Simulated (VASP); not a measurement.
A run of VASP 6.6.1 is set up as follows.

The input INCAR:

```
PREC = Accurate ; ENCUT = 520
EDIFF = 1E-7 ; ISMEAR = 0
SIGMA = 0.1 ; LREAL = False
LASPH = True ; NELM = 60
ALGO = Normal ; ISIF = 2
LWAVE = False ; LCHARG = False
LDIPOL = True ; IDIPOL = 3
DIPOL = 0.5 0.5 0.500 ; GGA = PE
IVDW = 12 ; NBANDS = 19
```

The input KPOINTS:

```
regular mesh
0
Gamma
  6 6 1
```

POSCAR

```
ZrS2
1.0
    3.7835880000      0.0000000000      0.0000000000
   -1.8917940000      3.2766833255      0.0000000000
    0.0000000000      0.0000000000     32.0000000000
Zr S
1 2
Direct
    0.0000000000      0.0000000000      0.5000000000
    0.3333333333      0.6666666667      0.5501420627
    0.6666666667      0.3333333333      0.4498579373
```

Potentials or basis: VASP PAW PBE potentials, release 64 (Zr_sv, S).

Launch:

```console
$ cat potpaw_PBE.64/Zr_sv/POTCAR potpaw_PBE.64/S/POTCAR > POTCAR
$ mpirun -np 1 vasp_std > vasp.out
```

(1) Predict the largest force.

(2) Predict the band gap on the k mesh.

(3) Estimate the dispersion energy per atom.

## Answers

(1) 1.912 eV/Å.

(2) 0.89 eV, indirect (least direct gap 1.56 eV).

(3) -0.220 eV.

Timing: the PBE+D3(BJ) single point behind this (3 atoms in its input) took 54 s of wall time on one MPI rank of Intel Xeon 6975P-C (Granite Rapids). The host was shared with other jobs, which can slow a run.
